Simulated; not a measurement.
# RbLuS2 (NaFeO2 type): exact exchange against the cheap answer (a further series)

One table from this session's results is given with a row withheld; the runs are named, their logs left out.

Program: an electronic-structure code. Level of theory: DFT at several levels, plane waves, PAW. These are calculated values, not measurements.

1 further run of the same task is left out (set aside as unsound or not needed).

### The starting structure

It takes space group R-3m (No. 166, trigonal). The conventional cell has a = 3.987 Å, b = 3.987 Å, c = 22.886 Å, α = 90.00°, β = 90.00°, γ = 120.00°. Rb (site symmetry -3m) has 6 S at 3.30 Å as nearest neighbours. Around Lu (site symmetry -3m) lie 6 S at 2.72 Å. Around S (site symmetry 3m) lie 3 Lu at 2.72 Å and 3 Rb at 3.30 Å.

Coordinates:

```
CELL_PARAMETERS angstrom
1.99340 1.15089 7.62872
-1.99340 1.15089 7.62872
0.00000 -2.30178 7.62872
ATOMIC_POSITIONS crystal
Rb 0.50000 0.50000 0.50000
Lu 0.00000 0.00000 0.00000
S 0.27007 0.27007 0.27007
S 0.72993 0.72993 0.72993
```

An earlier run on this cell at PBE gave 0.55 GPa at 26.252 Å³/atom (8×8×8 mesh), mesh gap 2.30 eV.

The cell stays fixed from here on.

Levels to run, all on a 4×4×4 mesh: HSE06 form (screening 0.6 Å⁻¹); r²SCAN0 form (fraction 0.15); HSE06 form (fraction 0.35, screening 0.1 Å⁻¹). Hardware: 4 threads of Arm Neoverse V2, shared host.

An earlier series ran PBE on this mesh: volume 26.253 Å³/atom, pressure 0.64 GPa, mesh gap 2.29 eV.

The first run:

The input, input.yaml:

```yaml
crystal:
  lattice:
    - [1.9933989765, 1.1508894357, 7.628718217]
    - [-1.9933989765, 1.1508894357, 7.628718217]
    - [0.0, -2.3017788713, 7.628718217]
  atoms:
    - { symbol: Rb, position: [0.5, 0.5, 0.5] }
    - { symbol: Lu, position: [0.0, 0.0, 0.0] }
    - { symbol: S, position: [0.2700688825, 0.2700688825, 0.2700688825] }
    - { symbol: S, position: [0.7299311175, 0.7299311175, 0.7299311175] }
basis:
  ecutwfc: 420
  ecutrho_ratio: 4
kpoints:
  mp_grid: { grid: [4, 4, 4] }
hamiltonian:
  xc: { preset: hse06, exx: { coeff: 0.25, omega: 0.6 } }
scf:
  occupations: { method: gaussian, width: 0.05 }
  n_extra_bands: 12
output:
  forces: true
  stress: true
  eigenvalues: true
  populations: true
  hubbard: { sites: [{ species: Lu, l: f }] }
  dos: { projected: true, de: 0.02 }
```

Started as:

```sh
> dft run input.yaml --threads 4 --pin off --max-ram 6144MiB --backend cpu --events-out ev --progress --plain --runs-dir out
```

Among the steps run: HSE06 form (screening 0.6 Å⁻¹); r²SCAN0 form (fraction 0.15); HSE06 form (fraction 0.35, screening 0.1 Å⁻¹).

One of the session's tables, all rows but one given; the rest of the session is left out.

```
                                        level  gap on the mesh (eV)
                         PBE (earlier series)                  2.29
               HSE06 form (screening 0.6 Å⁻¹)                  2.69
                 r²SCAN0 form (fraction 0.15)                     ?
HSE06 form (fraction 0.35, screening 0.1 Å⁻¹)                  4.16
```

Q: Estimate the row for r²SCAN0 form (fraction 0.15) from the others.

The run gave: gap on the mesh (eV): 3.61. In the column «gap on the mesh (eV)» it lies between HSE06 form (screening 0.6 Å⁻¹) (2.69) and HSE06 form (fraction 0.35, screening 0.1 Å⁻¹) (4.16).

Limits of these values: Gaps are over this coarse mesh alone, and total energies of different levels can't be compared. The program warned that the SCF threshold is loose for the stress of this hybrid run. Warnings in the runs' records: stress scf threshold loose, stress exchange threshold loose.

Time and hardware: 5 timed runs behind this (inputs of 4 atoms) took 1.6 to 29 s of wall time each (median 22 s), on 4 threads of Arm Neoverse V2. For example: PBE single point, 1.6 s; PBE fixed-volume relaxation, 15 s. This isn't a like-for-like benchmark. The machines were shared with other jobs. The program was a development build.
